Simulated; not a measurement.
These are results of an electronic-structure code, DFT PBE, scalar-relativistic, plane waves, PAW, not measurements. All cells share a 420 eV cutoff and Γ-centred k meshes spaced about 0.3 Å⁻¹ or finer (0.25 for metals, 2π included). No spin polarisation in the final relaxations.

Temperature and zero-point effects are left out. All come from trial cells, and lower structures may exist.

**Question.** These unrelaxed guesses for Hf5H2 are each relaxed within their symmetry. Order them by the energy at which they end, lowest first.
1.

```cif
data_structure
_symmetry_space_group_name_H-M 'P-3m1'
_symmetry_Int_Tables_number 164
_cell_length_a 3.1500
_cell_length_b 3.1500
_cell_length_c 12.6000
_cell_angle_alpha 90.000
_cell_angle_beta 90.000
_cell_angle_gamma 120.000
_cell_volume 108.27
loop_
_atom_site_label
_atom_site_type_symbol
_atom_site_symmetry_multiplicity
_atom_site_Wyckoff_symbol
_atom_site_fract_x
_atom_site_fract_y
_atom_site_fract_z
_atom_site_occupancy
Hf1 Hf 2 d 0.66667 0.33333 0.40000 1
Hf2 Hf 1 a 0.00000 0.00000 0.00000 1
Hf3 Hf 2 d 0.66667 0.33333 0.80000 1
H1 H 2 d 0.66667 0.33333 0.55000 1
```

2.

```cif
data_structure
_symmetry_space_group_name_H-M 'P6_3/mmc'
_symmetry_Int_Tables_number 194
_cell_length_a 3.1500
_cell_length_b 3.1500
_cell_length_c 25.2000
_cell_angle_alpha 90.000
_cell_angle_beta 90.000
_cell_angle_gamma 120.000
_cell_volume 216.55
loop_
_atom_site_label
_atom_site_type_symbol
_atom_site_symmetry_multiplicity
_atom_site_Wyckoff_symbol
_atom_site_fract_x
_atom_site_fract_y
_atom_site_fract_z
_atom_site_occupancy
Hf1 Hf 4 f 0.33333 0.66667 0.05000 1
Hf2 Hf 4 f 0.66667 0.33333 0.15000 1
Hf3 Hf 2 c 0.33333 0.66667 0.25000 1
H1 H 4 f 0.33333 0.66667 0.12500 1
```

3.

```cif
data_structure
_symmetry_space_group_name_H-M 'I4/m'
_symmetry_Int_Tables_number 87
_cell_length_a 7.0200
_cell_length_b 7.0200
_cell_length_c 4.4200
_cell_angle_alpha 90.000
_cell_angle_beta 90.000
_cell_angle_gamma 90.000
_cell_volume 217.82
loop_
_atom_site_label
_atom_site_type_symbol
_atom_site_symmetry_multiplicity
_atom_site_Wyckoff_symbol
_atom_site_fract_x
_atom_site_fract_y
_atom_site_fract_z
_atom_site_occupancy
Hf1 Hf 8 h 0.20000 0.40000 0.00000 1
Hf2 Hf 2 a 0.00000 0.00000 0.00000 1
H1 H 4 d 0.00000 0.50000 0.25000 1
```

4.

```cif
data_structure
_symmetry_space_group_name_H-M 'P-3m1'
_symmetry_Int_Tables_number 164
_cell_length_a 3.1500
_cell_length_b 3.1500
_cell_length_c 12.6000
_cell_angle_alpha 90.000
_cell_angle_beta 90.000
_cell_angle_gamma 120.000
_cell_volume 108.27
loop_
_atom_site_label
_atom_site_type_symbol
_atom_site_symmetry_multiplicity
_atom_site_Wyckoff_symbol
_atom_site_fract_x
_atom_site_fract_y
_atom_site_fract_z
_atom_site_occupancy
Hf1 Hf 1 a 0.00000 0.00000 0.00000 1
Hf2 Hf 2 d 0.66667 0.33333 0.80000 1
Hf3 Hf 2 d 0.66667 0.33333 0.40000 1
H1 H 2 c 0.00000 0.00000 0.15000 1
```

**Answer.** 4 (ends in P-3m1, 0 meV/atom), 1 (ends in P-3m1, 20 meV/atom), 3 (ends in I4/m, 32 meV/atom), 2 (ends in P6_3/mmc, 42 meV/atom).

The k mesh leaves some 4 meV/atom of noise in the energy of each metallic cell. Spin–orbit coupling, which can matter for Hf, is left out. With hydrogen, zero-point motion can shift such differences by 10 meV/atom or more. Cells relaxed within their symmetry can be saddle points. Some types were kept out of the candidates beforehand, so the set may lack a known form.

Run times: 8 of the runs behind this (PBE cell relaxation; inputs of 7 to 14 atoms) needed 26 s to 7.3 min of wall time each (median 83 s), on one thread of Intel Xeon 6975P-C (Granite Rapids). Launch command: `dft run input.yaml --threads 1 --pin off --max-ram 2560MiB --backend cpu --events-out ev --progress --plain --runs-dir out`. The hosts were shared, and the program was a development build.
